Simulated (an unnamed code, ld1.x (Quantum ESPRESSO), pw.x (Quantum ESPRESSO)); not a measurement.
What a changed setting does to a pw.x run (sc Rb)

Potential: norm-conserving Troullier–Martins (Kleinman–Bylander form), ld1.x (Quantum ESPRESSO) 7.5, PBE; core [Ar] 3d10, reference 4s2 4p6 4d0 5s0 5p0; waves: 4s (bound): rc 2.10 bohr; 4p (bound): rc 2.45 bohr; 4d (bound, empty): rc 3.80 bohr; local part: the d channel; core correction: Bessel-smoothed model core inside 1.05 bohr.

The reference run (k-mesh 8³, cutoffs 50/200 Ry, Fermi–Dirac 0.01 Ry, mixing_beta 0.4, conv_thr 1e-9, no spin) gives 0.03 GPa at 99.500 Å³/atom, where all-electron LAPW gives -0.00 GPa. This run, with its own iteration cap, changes electron_maxstep to 2, a wrong or extreme entry chosen on purpose.

```
&control
  calculation='scf', prefix='x', pseudo_dir='./', outdir='./tmp', tstress=.true., disk_io='none'
/
&system
  ibrav=0, nat=1, ntyp=1, ecutwfc=50, ecutrho=200, nbnd=12,
  occupations='smearing', smearing='fd', degauss=0.01
/
&electrons
  conv_thr=1e-09, mixing_beta=0.4, electron_maxstep=2
/
ATOMIC_SPECIES
Rb 1.0 Rb.UPF
CELL_PARAMETERS angstrom
  4.63383992 0.00000000 0.00000000
  0.00000000 4.63383992 0.00000000
  0.00000000 0.00000000 4.63383992
ATOMIC_POSITIONS crystal
Rb 0.0000 0.0000 0.0000
K_POINTS automatic
8 8 8 0 0 0
```

```bash
pw.x < Rb.scf.in > Rb.scf.out
```

Problem. How does the run end?

Solution. It does not reach self-consistency within its iteration cap.

```
Message from routine setup:
     using ibrav=0 with symmetry is DISCOURAGED, use correct ibrav instead
     lattice parameter (alat)  =       8.7567  a.u.
     unit-cell volume          =     671.4593 (a.u.)^3
     number of electrons       =         9.00
     number of Kohn-Sham states=           12
     kinetic-energy cutoff     =      50.0000  Ry
     charge density cutoff     =     200.0000  Ry
     scf convergence threshold =      1.0E-09
     Exchange-correlation= PBE
     number of k points=    35  Fermi-Dirac smearing, width (Ry)=  0.0100
     iteration #  1     ecut=    50.00 Ry     beta= 0.40
     total energy              =     -71.37480718 Ry
     estimated scf accuracy    <       0.83650040 Ry
     iteration #  2     ecut=    50.00 Ry     beta= 0.40
     total energy              =     -71.42531470 Ry
     estimated scf accuracy    <       0.07554570 Ry
     convergence NOT achieved after   2 iterations: stopping
     Message from routine punch:
     Nothing written, as per user request (disk_io='none')
```

The run took about 4.3 s on one core of a shared host (Neoverse-V1, 32 threads, 247 GiB, load 9).
